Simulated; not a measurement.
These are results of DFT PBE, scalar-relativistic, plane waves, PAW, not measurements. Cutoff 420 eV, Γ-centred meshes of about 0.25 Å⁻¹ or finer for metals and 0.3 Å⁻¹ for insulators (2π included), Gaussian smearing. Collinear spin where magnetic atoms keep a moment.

Temperature and zero-point effects are left out.

Two relaxed structures of VPdCl4:

A. (ferromagnetic moments up to 1.5 μB)

```
CELL_PARAMETERS angstrom
5.01649 0.00000 0.00000
0.00000 5.01649 0.00000
0.00000 0.00000 8.35535
ATOMIC_POSITIONS crystal
V 0.50000 0.50000 0.00000
Pd 0.00000 0.00000 0.00000
Cl 0.50000 0.50000 0.73498
Cl 0.50000 0.50000 0.26502
Cl 0.00000 0.50000 0.00000
Cl 0.50000 0.00000 0.00000
```

B. (ferromagnetic moments up to 2.2 μB)

```
CELL_PARAMETERS angstrom
5.13968 0.00000 0.00000
0.00000 5.13968 0.00000
0.00000 0.00000 4.77837
ATOMIC_POSITIONS crystal
V 0.00000 0.00000 0.00000
Pd 0.50000 0.50000 0.00000
Cl 0.50000 0.50000 0.50000
Cl 0.00000 0.50000 0.00000
Cl 0.50000 0.00000 0.00000
Cl 0.00000 0.00000 0.50000
```

Question: Which would you expect to be lower, and how large is the difference?

Answer: B is lower, by 10 meV/atom. A has space group P4/mmm (No. 123), 35.0 Å³/atom and no gap on its mesh; B has space group P4/mmm (No. 123), 21.0 Å³/atom and no gap. Counting Cl atoms around Pd and V (those within 1.25 times the shortest such distance or 1.15 times the sum of covalent radii; a plus sign parts nearer from farther groups), A has V 2+4, Pd 4 and B has V 6, Pd 6. In A, V has 2 Cl at 2.21 Å and 4 Cl at 2.51 Å; Pd has 4 Cl at 2.51 Å; Cl on a site of symmetry 4mm is surrounded by 1 V at 2.21 Å; 1 more site not described. In B, V has 2 Cl at 2.39 Å and 4 Cl at 2.57 Å; Pd has 2 Cl at 2.39 Å and 4 Cl at 2.57 Å; around Cl on a site of symmetry 4/mmm lie 2 Pd at 2.39 Å; 2 more sites not described. Both come from trial cells of a structure search, whose lowest cell (I-42m, 29.9 Å³/atom) lies 158 meV/atom below the lower of the two.

For metals, differences of a few meV/atom aren't resolved. Weakly bound directions are ill-defined at this level, which has no dispersion term (P4/mmm at 35.0 Å³/atom), and this can change margins and order among such cells. No Hubbard U is applied to the 3d shell of V. The magnetic state reached may not be the lowest. In such compounds a missing gap is often an artefact of a semilocal functional without U, since the open shell pins the Fermi level. Cells relaxed within their symmetry can be saddle points. Some structure types and database cells were kept out of the candidates from the start, so a known form may be missing.

Cost: 3 of the runs behind this (PBE cell relaxation; inputs of 6 atoms) took 2.6 to 4.6 min of wall time each, on one thread of Arm Neoverse V1. Launch command: `dft run input.yaml --threads 1 --pin off --max-ram 2560MiB --backend cpu --events-out ev --progress --plain --runs-dir out`. The hosts were shared, and the program was a development build.
